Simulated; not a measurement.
GaF under changes of volume

One of the cells (16.327 Å³/atom); the others are scaled copies at fixed shape and fractional positions:

```
Ga F
1.0
     2.88766    0.00000    0.00000
     0.00000    2.88766    0.00000
     0.00000    0.00000    3.91613
Ga F
1 1
Direct
  0.00000 0.00000 0.00000
  0.50000 0.50000 0.50000
```

The cell was built by a generator and needn't be a form met in nature.

```yaml
Program: an electronic-structure code
Functional: PBE
Potentials_or_basis: all-electron LAPW, scalar-relativistic
Cutoff: 231 eV (chosen from the basis error)
Basis_error_allowed: 0.0005 eV/atom
k_mesh: 9 × 9 × 7
Occupations: fermi-dirac, width 0.05 eV
Spin: no spin polarisation
```

```csv
volume (Å³/atom),energy over the lowest point (meV/atom),pressure (GPa),gap on the mesh (eV)
15.348,0.00,-1.6,0.12
15.674,3.98,-2.4,0.18
16.001,?,?,?
16.327,16.48,-3.8,0.32
16.654,24.68,-4.3,0.39
16.981,33.98,-4.8,0.46
17.307,44.23,-5.2,0.54
```

Question: What does the run at 16.001 Å³/atom give?

Answer: Energy over the lowest point 9.53 meV/atom; pressure -3.1 GPa; gap on the mesh 0.25 eV.

Worked out: A Birch-Murnaghan fit of order 3 (a polynomial in V^(-2/3)) to the other rows has no minimum within the range. It gives 9.54 meV/atom at 16.001 Å³/atom, against the run's 9.53, and -dE/dV = -3.1 GPa, against -3.1. A parabola through the other rows of the gap, of slope 3.32 eV per unit of ln V there, gives 0.25 eV, against the run's 0.25.

Energies are extrapolated to zero smearing.

Caveats: an odd mesh through Γ misses points on the zone boundary, where band edges often lie. Spin-orbit coupling on Ga is left out.

Cost: 7 timed runs behind this (PBE single point; inputs of 2 atoms) needed 18 to 28 s of wall time each (median 25 s), on one thread of Intel Xeon at 2.5 GHz (Skylake/Cascade Lake). Launch command: `dft run input.yaml --threads 1 --pin off --max-ram 3072MiB --backend cpu --events-out ev --progress --plain --runs-dir out`. The hosts were shared, so the times are rough. The program was a development build.
